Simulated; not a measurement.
# What strain does to AlAs (zincblende)

AlAs in the zincblende structure, relaxed with r2SCAN. Space group F-43m (No. 216), cubic; conventional cell a = 5.678 Å, 22.88 Å³ an atom. Al has 4 As at 2.46 Å; As has 4 Al at 2.46 Å.

The axes x, y and z are those of this cell:
```
Al As
1.0
     0.00000    2.83892    2.83892
     2.83892    0.00000    2.83892
     2.83892    2.83892    0.00000
Al As
1 1
Direct
  0.00000 0.00000 0.00000
  0.25000 0.25000 0.25000
```

Unstrained: With PBE the valence top lies at Γ and the conduction bottom at X, 1.460 eV higher; the smallest vertical gap, at Γ, is 1.983 eV. r2SCAN gives an indirect gap of 1.815 eV, from Γ to X; the least direct gap is 2.631 eV at Γ. HSE06 gives an indirect gap of 2.093 eV, from Γ to X; the least direct gap is 2.875 eV at Γ. Meshes: PBE 8×8×8, r2SCAN 8×8×8, HSE06 6×6×6. Strains are changes of length per length, and xy shears are angles. After each strain the atoms were relaxed again with r2SCAN within the symmetry that the strain leaves, so tilts or polar shifts that break it weren't tested; points keep the names that they have in the unstrained zone. Calculated for a static, non-magnetic cell.

Changes of the least gap in eV (an overlap counts as a negative gap):
```
                                                                   strain  volume change (%)  space group     PBE  r2SCAN   HSE06  G0W0@PBE (mesh)  energy rise, r2SCAN (meV/atom)
epitaxial -2.0 % in the plane normal to [111], free normal strain +1.00 %               -3.0          R3m  -0.171  -0.171  -0.173            -0.15                            10.2
                                              uniaxial +5.0 % along [111]               +5.0          R3m  -0.098  -0.120  -0.109            -0.15                            25.7
                                         isotropic +5.0 % on every length              +15.8        F-43m  -0.572  -0.380  -0.440            -0.44                           104.0
                                                  uniaxial +5.0 % along x               +5.0        I-4m2  -0.078  -0.098  -0.091            -0.13                            20.3
                              xy shear, engineering strain (angle) -5.0 %               -0.1         Imm2  -0.343  -0.364  -0.355            -0.35                            10.4
```
Unstrained, G0W0@PBE with 190 empty bands, a screening cutoff of 150 eV and a 4×4×4 mesh gives 2.08 eV on its mesh; the band count follows the volume. G0W0 values are finite-basis, finite-mesh values.

Epitaxial -2.0 % in the plane normal to [111], free normal strain +1.00 %. HSE06: the gap goes from 2.093 to 1.920 eV (-0.173 eV); with r2SCAN the top three valence levels at Γ, degenerate before, become 2+1 from the top over 285 meV. Stress change with r2SCAN, compression positive: xx +2.46, yy +2.46, zz +2.46, xy -1.23, xz -1.23, yz -1.23 GPa.

Uniaxial +5.0 % along [111], other directions held. HSE06: the gap goes from 2.093 to 1.984 eV (-0.109 eV); with r2SCAN the top three valence levels at Γ, degenerate before, become 2+1 from the top over 368 meV. Stress change with r2SCAN, compression positive: xx -3.29, yy -3.29, zz -3.29, xy -1.82, xz -1.82, yz -1.82 GPa.

Isotropic +5.0 % on every length. HSE06: the gap goes from 2.093 to 1.653 eV (-0.440 eV); it turns from indirect (Γ → X) to direct (Γ). Stress change with r2SCAN, compression positive: xx -8.11, yy -8.11, zz -8.11 GPa.

Uniaxial +5.0 % along x, other directions held. HSE06: the gap goes from 2.093 to 2.002 eV (-0.091 eV); with r2SCAN the top three valence levels at Γ, degenerate before, become 2+1 from the top over 264 meV. Stress change with r2SCAN, compression positive: xx -5.60, yy -2.29, zz -2.29 GPa.

Xy shear, engineering strain (angle) -5.0 %. HSE06: the gap goes from 2.093 to 1.738 eV (-0.355 eV); with r2SCAN the top three valence levels at Γ, degenerate before, become 1+1+1 from the top over 422 meV. Stress change with r2SCAN, compression positive: xx +0.09, yy +0.09, zz -0.04, xy +2.92 GPa.

Spin-orbit coupling is left out.

The meshes of the hybrids are coarse, so their gaps aren't converged to the digits shown.

The splittings at Γ are without spin-orbit coupling, which regroups them where it is of like size or larger.

Run times: 24 timed runs behind this (inputs of 2 atoms) took 3.5 s to 4.3 min of wall time each (median 38 s), on 2 threads (processor not recorded). Of these: PBE single point (6 runs), 3.5 to 8.3 s each; r2SCAN single point (6 runs), 7.8 to 14 s each; HSE06 single point (6 runs), 2.4 to 4.3 min each. Launch command: `dft run input.yaml --threads 2 --pin off --max-ram 2211MiB --backend cpu --events-out ev --progress --plain --runs-dir out`. This isn't a like-for-like benchmark. The program was a development build.
